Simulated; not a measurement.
## Charge transition levels of N started on an O site in cubic perovskite SrTiO3

Supercell of 40 atoms (a = 7.783 Å, b = 7.783 Å, c = 7.783 Å, α = 90.00°, β = 90.00°, γ = 90.00°), the single k point (¼, ¼, ¼) without its symmetry partners, the program with PAW and plane waves, without spin–orbit coupling. Each charge state was relaxed with PBEsol; where several starts ran, each row takes the lowest. The valence top and gap of the host come from its small cell on a dense mesh, with the band extrema sought between the mesh points, lined up by the mean potential. Energies hold the monopole and alignment terms (assumed dielectric constant 300) and put the Fermi level at the host's valence top.

PBEsol (host gap 1.85 eV):

| charge | energy less that of q = 0 (eV) | moment (μB) | nearest atoms to the placed atom or the middle of the vacant sites (Å) |
| --- | --- | --- | --- |
| 0 | 0.000 | 1.0 | Ti 1.94, Ti 1.99, Sr 2.67, O 2.71, O 2.72, Sr 2.73 |
| −1 | 0.441 | 0 (no spin) | Ti 1.88, Ti 1.89, Sr 2.72, Sr 2.74, Sr 2.74, Sr 2.75 |

Question: Where do the PBEsol transition levels lie? A level (q/q′) is [E(q′) − E(q)]/(q − q′).

Answer: Among the charges computed, from the valence top: (0/−1) at 0.44 eV.

Semilocal functionals tend to spread a hole or an electron that a hybrid traps.

The ideal cubic host may itself distort around the defect, which enters these energies.

Nitrogen on the oxygen site acts as an acceptor whose (0/−1) level, at 0.44 eV, lies low in the computed gap but clear of the valence top. Nitrogen has one valence electron fewer than oxygen and is less electronegative, so its 2p states lie above the mainly O 2p valence band. The moment of 1.0 μB in the neutral state fits one unpaired electron, probably in a N 2p orbital, though a total moment doesn't show where the spin sits. Adding an electron should complete the nitride shell. The two listed Ti distances then shorten from 1.94 and 1.99 Å to 1.88 and 1.89 Å, which suggests stronger attraction between the more negative nitrogen and Ti⁴⁺.

Of the two charges, the negative one is favoured over most of the gap, so nitrogen should compensate donors in n-type material, while a level this deep would release few holes at room temperature. The host gap is well below the measured one, as expected from a semilocal functional without the derivative discontinuity. Whether neutral nitrogen can also trap a hole remains open.

Wall-clock times, where recorded: PBEsol single point (4 runs), 0.3 to 2.8 s each on 7 to 8 threads, plus one NVIDIA GB300 GPU for 2 of the runs; PBEsol relaxation (2 runs, 40 atoms), 3.1 to 23 s each on one NVIDIA GB200 GPU, with 8 threads. They ran on 7 to 8 threads of Arm Neoverse V2 (where recorded), plus one NVIDIA GB200 or GB300 GPU for 4 of the runs. Launch command of the longest: `dft run in.yaml --threads 8 --pin off --max-ram 118750MiB --runs-dir r --events-out ev --progress --plain --backend cuda --devices 0, --max-vram 170GiB`. Each time covers all that its run computed. Some machines were shared, so the times are rough. The program was a development build.
